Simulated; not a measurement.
Forms of Ge6Pd: one energy to predict

Level of theory: DFT PBE, scalar-relativistic, plane waves, PAW. Settings: cutoff 420 eV, Γ-centred meshes spaced at most about 0.3 Å⁻¹, and about 0.25 Å⁻¹ or finer for metals (2π included), Gaussian smearing. No spin polarisation.

All energies are static (0 K, no zero-point motion). Rows are sorted by volume; energies count from the lowest form computed. Coordination counts Ge atoms around Pd (those within 1.25 times the shortest such distance or 1.15 times the sum of covalent radii).

```tsv
row	form	source	atoms	coordination	V (Å³/atom)	gap on mesh (eV)	ΔE (meV/atom)
1	Cmcm	invented	14	Pd 8	19.3	0	57
2	P4/mmm	invented	7	Pd 8	19.8	0	111
3	I4/mmm	invented	7	Pd 8	19.8	0	114
4	P-31m	invented	7	Pd 6	19.8	0	?
5	P-3m1	invented	7	Pd 6	23.0	0	0
```

The cell of row 4:

```xyz
7
Lattice="5.1464 0.0000 0.0000 -2.5732 4.4569 0.0000 0.0000 0.0000 6.0523" Properties=species:S:1:pos:R:3 pbc="T T T"
Ge    1.6770    2.9047    1.8223
Ge   -1.6770    2.9047    4.2301
Ge    3.3541    0.0000    4.2301
Ge    0.8961    1.5521    4.2301
Ge   -0.8961    1.5521    1.8223
Ge    1.7923    0.0000    1.8223
Pd    0.0000    0.0000    0.0000
```

Task: How far above the lowest form does the open row lie?

Result: 178 meV/atom, which puts it above row 3, the highest in the table. Counting Ge atoms around Pd, row 4 and the lowest form (row 5) both have Pd 6. The lowest form (row 5) holds Ge–Ge nets (shortest 2.51 Å); in row 4 the shortest Ge–Ge distance is 2.87 Å, near bonding range too.

An observed structure of this formula, if there is one, may be missing.

Cells relaxed within their symmetry can be saddle points. Some types were kept out of the candidates beforehand, so the set may lack a known form.
